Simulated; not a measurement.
Level of theory: DFT PBE, scalar-relativistic, plane waves, PAW. Settings: cutoff 420 eV, Γ-centred meshes spaced at most about 0.3 Å⁻¹, and about 0.25 Å⁻¹ or finer for metals (2π included), Gaussian smearing. No spin polarisation.

Temperature and zero-point effects are left out.

**Question.** Which of these relaxed structures of Cd3TeSe2 is the lowest in energy?
A.

Space group I-4m2 (No. 119). a = 4.487 Å, b = 4.487 Å, c = 18.963 Å, α = 90.00°, β = 90.00°, γ = 90.00°
```tsv
atom	site	symmetry	x	y	z
Cd	4e	2mm.	0.5000	0.5000	0.3413
Cd	2b	-4m2	0.5000	0.5000	0.0000
Te	2d	-4m2	0.5000	0.0000	0.2500
Se	4f	2mm.	0.0000	0.5000	0.0791
```

B.

Space group P6/mmm (No. 191). a = 7.271 Å, b = 7.271 Å, c = 3.696 Å, α = 90.00°, β = 90.00°, γ = 120.00°
```tsv
atom	site	symmetry	x	y	z
Cd	3g	mmm	0.5000	0.0000	0.5000
Te	1a	6/mmm	0.0000	0.0000	0.0000
Se	2c	-6m2	0.3333	0.6667	0.0000
```

C.

Space group P-3m1 (No. 164). a = 4.237 Å, b = 4.237 Å, c = 10.235 Å, α = 90.00°, β = 90.00°, γ = 120.00°
| atom | site | symmetry | x | y | z |
| --- | --- | --- | --- | --- | --- |
| Cd | 2d | 3m. | 0.3333 | 0.6667 | 0.6752 |
| Cd | 1b | -3m. | 0.0000 | 0.0000 | 0.5000 |
| Te | 1a | -3m. | 0.0000 | 0.0000 | 0.0000 |
| Se | 2d | 3m. | 0.3333 | 0.6667 | 0.1721 |

**Answer.** A. The next of these, B, lies 0.50 eV/atom higher. Counting Se or Te atoms around Cd (for each partner element, those within 1.25 times its shortest distance or 1.15 times the sum of covalent radii, where it is the nearest in units of that sum or under 1.3; the shortest distance is added where it exceeds 1.18 times the sum of covalent radii; a slash parts the counts of unlike sites): A has Cd 4; B has Cd 4; C has Cd 3/6 from 4.2 Å. All come from invented guesses.

Spin–orbit coupling, which can matter for Te, is left out. Cells relaxed within their symmetry can be saddle points. Some types were kept out of the candidates beforehand, so the set may lack a known form.
